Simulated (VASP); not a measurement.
# MgSe in VASP: further runs

One slab, MgSe, is run at these levels: PBE, HSE06; tasks: work function.

Everything below comes from runs of VASP 6.6.1. Logs are shortened: lines on timing, memory, paths and dates and some standing lists are left out, and cuts for length are marked.

## Step 1: The structure

The cell holds a slab with vacuum, 12 atoms: a = 3.892 Å, b = 3.892 Å, c = 27.761 Å, α = 90.00°, β = 90.00°, γ = 90.00°.

The cell was built by a generator and needn't be a form met in nature.

## Step 2: Work function, PBE

Contents of INCAR:

```
SYSTEM = MgSe
PREC     = Accurate       ! precision mode
ENCUT    = 520            ! plane-wave cutoff, eV
EDIFF    = 1E-7           ! SCF threshold, eV
ISMEAR   = 0              ! smearing method
SIGMA    = 0.03           ! smearing width, eV
LREAL    = .False.        ! projectors in reciprocal space
LASPH    = .True.         ! aspherical terms in the spheres
NELM     = 100            ! most SCF steps
ALGO     = Normal         ! electronic algorithm
ISIF     = 2              ! what is computed and relaxed
LWAVE    = .False.        ! write WAVECAR
LCHARG   = .True.         ! write CHGCAR
LDIPOL   = .True.       
IDIPOL   = 3            
DIPOL    = 0.5 0.5 0.500
GGA      = PE             ! functional
LVHAR    = .True.       
LVACPOTAV= .True.       
KPAR     = 8
```

Contents of KPOINTS:

```
regular mesh
0
Gamma
  7 7 1
  0 0 0
```

Contents of POSCAR:

```
MgSe                                    
1.0
    3.8921703300      0.0000000000      0.0000000000
    0.0000000000      3.8921703300      0.0000000000
    0.0000000000      0.0000000000     27.7609000000
  Mg              Se            
     6     6
Direct
     0.0000000000000000    0.0000000000000000    0.2581149551328563
     0.5000000000000000    0.5000000000000000    0.3475383511317506
     0.0000000000000000    1.0000000000000000    0.4522640185675947
     0.5000000000000000    0.5000000000000000    0.5477359814324055
     0.0000000000000000    0.0000000000000000    0.6524616488682494
     0.5000000000000000    0.5000000000000000    0.7418850448671438
     0.5000000000000000    0.5000000000000000    0.2482557398124516
     0.0000000000000000    0.0000000000000000    0.3527466435455284
     0.5000000000000000    0.5000000000000000    0.4494135091769804
     1.0000000000000000    0.0000000000000000    0.5505864908230197
     0.5000000000000000    0.5000000000000000    0.6472533564544715
     0.0000000000000000    0.0000000000000000    0.7517442601875484
```

Potentials or basis: VASP PAW PBE potentials, release 64 (Mg, Se).

Run with:

```
> cat potpaw_PBE.64/Mg/POTCAR potpaw_PBE.64/Se/POTCAR > POTCAR
> mpirun -np 8 vasp_std > vasp.out
```

OUTCAR:

```text
SYSTEM = MgSe
   PREC = Accurate
   ENCUT = 520
   EDIFF = 1E-7
   ISMEAR = 0
   LREAL = .False.
   LASPH = .True.
   NELM = 100
   ISIF = 2
   GGA = PE

 ion  position               nearest neighbor table
   1  0.000  0.000  0.258-   8 2.63   7 2.77   7 2.77   7 2.77   7 2.77
   2  0.500  0.500  0.348-   8 2.76   8 2.76   8 2.76   8 2.76   7 2.76   9 2.83
   3  0.000  0.000  0.452-  10 2.73   9 2.75   9 2.75   9 2.75   9 2.75   8 2.76
   4  0.500  0.500  0.548-   9 2.73  10 2.75  10 2.75  10 2.75  10 2.75  11 2.76
   5  0.000  0.000  0.652-  11 2.76  11 2.76  11 2.76  11 2.76  12 2.76  10 2.83
   6  0.500  0.500  0.742-  11 2.63  12 2.77  12 2.77  12 2.77  12 2.77
   7  0.500  0.500  0.248-   2 2.76   1 2.77   1 2.77   1 2.77   1 2.77
   8  0.000  0.000  0.353-   1 2.63   2 2.76   2 2.76   2 2.76   2 2.76   3 2.76
   9  0.500  0.500  0.449-   4 2.73   3 2.75   3 2.75   3 2.75   3 2.75   2 2.83
  10  0.000  0.000  0.551-   3 2.73   4 2.75   4 2.75   4 2.75   4 2.75   5 2.83
  11  0.500  0.500  0.647-   6 2.63   5 2.76   5 2.76   5 2.76   5 2.76   4 2.76
  12  0.000  0.000  0.752-   5 2.76   6 2.77   6 2.77   6 2.77   6 2.77

  LATTYP: Found a simple tetragonal cell.
 ALAT       =     3.8921703300
 C/A-ratio  =     7.1324987465

  Lattice vectors:

 A1 = (   3.8921703300,   0.0000000000,   0.0000000000)
 A2 = (   0.0000000000,   3.8921703300,   0.0000000000)
 A3 = (   0.0000000000,   0.0000000000,  27.7609000000)

Analysis of symmetry for initial positions (statically):
=====================================================================
 Subroutine PRICEL returns:
 Original cell was already a primitive cell.

 Routine SETGRP: Setting up the symmetry group for a
 simple tetragonal supercell.

 Subroutine GETGRP returns: Found 16 space group operations
 (whereof  8 operations were pure point group operations)
 out of a pool of 16 trial point group operations.

The static configuration has the point symmetry C_4v.
 The point group associated with its full space group is D_4h.

Analysis of symmetry for dynamics (positions and initial velocities):
=====================================================================
 Subroutine PRICEL returns:
 Original cell was already a primitive cell.

 Routine SETGRP: Setting up the symmetry group for a
 simple tetragonal supercell.

 Subroutine GETGRP returns: Found 16 space group operations
 (whereof  8 operations were pure point group operations)
 out of a pool of 16 trial point group operations.

The dynamic configuration has the point symmetry C_4v.
 The point group associated with its full space group is D_4h.

 Subroutine INISYM returns: Found 16 space group operations
 (whereof  8 operations are pure point group operations),
 and found     1 'primitive' translations

----------------------------------------------------------------------------------------

                                     Primitive cell

  volume of cell :     420.5496

  direct lattice vectors                    reciprocal lattice vectors
     3.892170330  0.000000000  0.000000000     0.256926063  0.000000000  0.000000000
     0.000000000  3.892170330  0.000000000     0.000000000  0.256926063  0.000000000
     0.000000000  0.000000000 27.760900000     0.000000000  0.000000000  0.036021887

  length of vectors
     3.892170330  3.892170330 27.760900000     0.256926063  0.256926063  0.036021887

  position of ions in fractional coordinates (direct lattice)
     0.000000000  0.000000000  0.258114955
     0.500000000  0.500000000  0.347538351
     0.000000000  0.000000000  0.452264019
     0.500000000  0.500000000  0.547735981
     0.000000000  0.000000000  0.652461649
     0.500000000  0.500000000  0.741885045
     0.500000000  0.500000000  0.248255740
     0.000000000  0.000000000  0.352746644
     0.500000000  0.500000000  0.449413509
     0.000000000  0.000000000  0.550586491
     0.500000000  0.500000000  0.647253356
     0.000000000  0.000000000  0.751744260

  ion indices of the primitive-cell ions
   primitive index   ion index
                 1           1
                 2           2
                 3           3
                 4           4
                 5           5
                 6           6
                 7           7
                 8           8
                 9           9
                10          10
                11          11
                12          12

----------------------------------------------------------------------------------------

 KPOINTS: regular mesh

Automatic generation of k-mesh.
 Grid dimensions read from file:
 generate k-points for:    7    7    1

 Generating k-lattice:

  Cartesian coordinates                     Fractional coordinates (reciprocal lattice)
     0.036703723  0.000000000  0.000000000     0.142857143  0.000000000  0.000000000
     0.000000000  0.036703723  0.000000000     0.000000000  0.142857143  0.000000000
     0.000000000  0.000000000  0.036021887     0.000000000  0.000000000  1.000000000

  Length of vectors
     0.036703723  0.036703723  0.036021887

  Shift w.r.t. Gamma in fractional coordinates (k-lattice)
     0.000000000  0.000000000  0.000000000

 Subroutine IBZKPT returns following result:
 ===========================================

 Found     10 irreducible k-points:

 Following reciprocal coordinates:
            Coordinates               Weight
  0.000000  0.000000  0.000000      1.000000
  0.142857  0.000000  0.000000      4.000000
  0.285714  0.000000  0.000000      4.000000
  0.428571  0.000000  0.000000      4.000000
  0.142857  0.142857  0.000000      4.000000
  0.285714  0.142857  0.000000      8.000000
  0.428571  0.142857  0.000000      8.000000
  0.285714  0.285714  0.000000      4.000000
  0.428571  0.285714  0.000000      8.000000
  0.428571  0.428571  0.000000      4.000000
   k-points           NKPTS =     10   k-points in BZ     NKDIM =     10   number of bands    NBANDS=     31
   number of dos      NEDOS =    301   number of ions     NIONS =     12
   total plane-waves  NPLWV = 189000
   dimension x,y,z NGX =    30 NGY =   30 NGZ =  210
   dimension x,y,z NGXF=    60 NGYF=   60 NGZF=  420
   ions per type =               6   6
   NGX,Y,Z   is equivalent  to a cutoff of  12.81, 12.81, 12.58 a.u.
   NGXF,Y,Z  is equivalent  to a cutoff of  25.63, 25.63, 25.15 a.u.
 SYSTEM =  MgSe
   PREC   = accura    normal or accurate (medium, high low for compatibility)
   ISTART =      0    job   : 0-new  1-cont  2-samecut
   ICHARG =      2    charge: 1-file 2-atom 10-const
   ISPIN  =      1    spin polarized calculation?
   LNONCOLLINEAR =      F non collinear calculations
   LSORBIT =      F    spin-orbit coupling
   LASPH  =      T    aspherical Exc in radial PAW
   ENCUT  =  520.0 eV  38.22 Ry    6.18 a.u.   7.24  7.24 51.62*2*pi/ulx,y,z
   NELM   =    100;   NELMIN=  2; NELMDL= -5     # of ELM steps
   EDIFF  = 0.1E-06   stopping-criterion for ELM
   LREAL  =      F    real-space projection
   EDIFFG = 0.1E-05   stopping-criterion for IOM
   NSW    =      0    number of steps for IOM
   IBRION =     -1    ionic relax: 0-MD 1-quasi-New 2-CG
   NFREE  =      0    steps in history (QN), initial steepest desc. (CG)
   ISIF   =      2    stress and relaxation
   ISYM   =      2    0-nonsym 1-usesym 2-fastsym
   POTIM  = 0.5000    time-step for ionic-motion
   TEBEG  =    0.0;   TEEND  =   0.0 temperature during run
   PSTRESS=    0.0 pullay stress
   NELECT =      48.0000    total number of electrons
   NUPDOWN=      -1.0000    fix difference up-down
   EMIN   =  10.00;   EMAX   =-10.00  energy-range for DOS
   EFERMI =   0.00;   METHOD = LEGACY
   ISMEAR =     0;   SIGMA  =   0.03  broadening in eV -4-tet -1-fermi 0-gaus
   EFERMI_NEDOS =   21; number of points for ismear=-14 and -15
   IALGO  =     38    algorithm
   IMIX   =      4    mixing-type and parameters
     AMIX     =   0.40;   BMIX     =  1.00
     AMIX_MAG =   1.60;   BMIX_MAG =  1.00
  volume/ion in A,a.u.               =      35.05       236.50
  Fermi-wavevector in a.u.,A,eV,Ry     =   0.794114  1.500658  8.580065  0.630617
  Thomas-Fermi vector in A             =   1.900182
   LORBIT       =      0    0 simple, 1 ext, 2 COOP (PROOUT), +10 PAW based schemes
   GGA     = PE    functional components
   LHFCALC =     F    Hartree Fock is set to
   AEXX    =    0.0000 exact exchange contribution
   IVDW    =     0    specifies the selected vdW correction
   LEPSILON=     F    determine dielectric tensor
   LRPA    =     F    only Hartree local field effects (RPA)
 non-spin polarized calculation
 Gauss-broadening in eV      SIGMA  =   0.03
  energy-cutoff  :      520.00
  volume of cell :      420.55
 maximum number of plane-waves:     11364
 NGX is ok and might be reduce to    30
   NGX = 15   NGY = 15   NGZ =103

 dipolmoment           0.000000      0.000000     -0.000000 electrons x Angstroem

 number of electron      48.0000006 magnetization

 dipolmoment           0.000000      0.000000      0.000000 electrons x Angstroem

 Free energy of the ion-electron system (eV)
  ---------------------------------------------------
  ext. energy  EPLUGINS =         0.00000000
  ---------------------------------------------------
  free energy    TOTEN  =       -44.35163990 eV

  energy without entropy =      -44.35163990  energy(sigma->0) =      -44.35163990

 E-fermi :  -0.2719     XC(G=0):  -6.0595

 val. band max:       -0.4022286062   @ k =   0.0000   0.0000   0.0000
 cond. band min:       1.6288584131   @ k =   0.0000   0.0000   0.0000
 fundamental gap:      2.0310870193
 Fermi energy:        -0.2718919458

 k-point     1 :       0.0000    0.0000    0.0000
  band No.  band energies     occupation
      1     -13.0224      2.00000
      2     -12.8611      2.00000
      3     -12.4815      2.00000
      4     -12.1601      2.00000
      5     -11.9611      2.00000
      6     -11.7873      2.00000
[... 329 lines left out ...]
     30       3.4422      0.00000
     31       4.0678      0.00000

------------------------ aborting loop because EDIFF is reached ----------------------------------------

  FORCE on cell =-STRESS in cart. coord.  units (eV):
  Direction    XX          YY          ZZ          XY          YZ          ZX
  --------------------------------------------------------------------------------------
  -------------------------------------------------------------------------------------
  Total       -2.5831438     -2.5831438     -0.0256587      0.0000000      0.0000000      0.0000000
  in kB       -9.8410616     -9.8410616     -0.0977526      0.0000000      0.0000000      0.0000000
  external PRESSURE =      -6.5932920 kB  Pullay stress =       0.0000000 kB

 VOLUME and BASIS-vectors are now :
 -----------------------------------------------------------------------------
  energy-cutoff  :      520.00
  volume of cell :      420.55
      direct lattice vectors                 reciprocal lattice vectors
     3.892170330  0.000000000  0.000000000     0.256926063  0.000000000  0.000000000
     0.000000000  3.892170330  0.000000000     0.000000000  0.256926063  0.000000000
     0.000000000  0.000000000 27.760900000     0.000000000  0.000000000  0.036021887

 POSITION                                       TOTAL-FORCE (eV/Angst)
 -----------------------------------------------------------------------------------
      0.00000      0.00000      7.16550        -0.000000     -0.000000     -0.002361
      1.94609      1.94609      9.64798        -0.000000     -0.000000     -0.000441
      0.00000      0.00000     12.55526        -0.000000     -0.000000     -0.005515
      1.94609      1.94609     15.20564         0.000000     -0.000000      0.005515
      0.00000      0.00000     18.11292         0.000000     -0.000000      0.000441
      1.94609      1.94609     20.59540        -0.000000     -0.000000      0.002361
      1.94609      1.94609      6.89180         0.000000     -0.000000     -0.000141
      0.00000      0.00000      9.79256        -0.000000      0.000000      0.007241
      1.94609      1.94609     12.47612        -0.000000      0.000000      0.004933
      0.00000      0.00000     15.28478        -0.000000      0.000000     -0.004933
      1.94609      1.94609     17.96834        -0.000000     -0.000000     -0.007241
      0.00000      0.00000     20.86910        -0.000000      0.000000      0.000141
 -----------------------------------------------------------------------------------
    total drift:                                0.000000      0.000000      0.000000

  FREE ENERGIE OF THE ION-ELECTRON SYSTEM (eV)
  ---------------------------------------------------
  free  energy   TOTEN  =       -44.3516398998 eV

  energy  without entropy=      -44.3516398997  energy(sigma->0) =      -44.35163990

 vacuum level on the upper side and lower side of the slab         4.898         4.898
```

Run time: 87 s. Hardware: 8 MPI ranks of Intel Xeon Platinum 8488C (Sapphire Rapids), shared host; peak memory 0.49 GiB.

What came out:

```
Free energy                            : -44.3516 eV
Largest force                          : 0.007 eV/Å
Band gap on the k mesh                 : 2.03 eV, direct
Ionisation potential of the upper face : 5.30 eV
```

Forces on the atoms (eV/Å):
```
Mg   0.000  0.000 -0.002
Mg   0.000  0.000  0.000
Mg   0.000  0.000 -0.006
Mg   0.000  0.000  0.006
Mg   0.000  0.000  0.000
Mg   0.000  0.000  0.002
Se   0.000  0.000  0.000
Se   0.000  0.000  0.007
Se   0.000  0.000  0.005
Se   0.000  0.000 -0.005
Se   0.000  0.000 -0.007
Se   0.000  0.000  0.000
```

[end of part 1 of 3]
